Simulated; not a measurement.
# TiS2 (CdI2 type): a single-point run

The task is a single-point run on TiS2 (CdI2 type). The structure is shown as the input types it.

Program: an electronic-structure code. Level of theory: DFT PBE, spin-orbit coupling, plane waves, PAW. These are calculated values, not measurements.

3 further runs of the same task are left out: 1 for a known fault of the program, 1 that didn't finish, 1 set aside as unsound or not needed. Runs told in other sessions of the task aren't counted.

**1. The starting structure**

Symmetry: P-3m1, No. 164, trigonal system. The conventional cell has a = 3.413 Å, b = 3.413 Å, c = 6.468 Å, α = 90.00°, β = 90.00°, γ = 120.00°. Around Ti (site symmetry -3m) lie 6 S at 2.43 Å. Around S (site symmetry 3m) lie 3 Ti at 2.43 Å.

Structure file:

```
CELL_PARAMETERS angstrom
3.41297 0.00000 0.00000
-1.70648 2.95572 0.00000
0.00000 0.00000 6.46792
ATOMIC_POSITIONS crystal
Ti 0.00000 0.00000 0.00000
S 0.33333 0.66667 0.21964
S 0.66667 0.33333 0.78036
```

**2. The run**

File input.yaml:

```yaml
crystal:
  lattice:
    - [3.412968738737, -2.886750455762e-11, 0.0]
    - [-1.706484369343, 2.955717630083, 0.0]
    - [0.0, 0.0, 6.4679174893]
  atoms:
    - { symbol: Ti, position: [0.0, 0.0, 0.0] }
    - { symbol: S, position: [0.3333333333333, 0.6666666666667, 0.2196364634] }
    - { symbol: S, position: [0.6666666666667, 0.3333333333333, 0.7803635366] }
basis:
  ecutwfc: 420
  ecutrho_ratio: 4
kpoints:
  mp_grid: { grid: [12, 12, 6] }
hamiltonian:
  xc: pbe
scf:
  occupations: { method: fixed }
  max_iter: 50
output:
  forces: true
  stress: true
magnetization:
  noncollinear: true
  spin_orbit: true
```

Run with:

```console
> dft run input.yaml --threads 4 --pin off --max-ram 7168MiB --backend cpu --events-out ev --progress --plain --runs-dir out
```

**Question.** How will this run end, and is anything wrong with its input?

The run converged and reported no error, with warnings (band overlap at count, metallic iterate). That alone doesn't make the input a sound one.

In the input, scf.occupations.method is fixed; scf.occupations.width is missing. What could go wrong: fixed occupations where they can't hold. It still converged here, which does not make the setting sound.

Run again and compare: set scf.occupations.method to gaussian and scf.occupations.width to 0.05.

Of two timed runs behind this (inputs of 3 atoms), the shorter took 14 s of wall time and the longer 73 s, on 4 threads of Arm Neoverse V2. The hosts were shared, and the program was a development build.
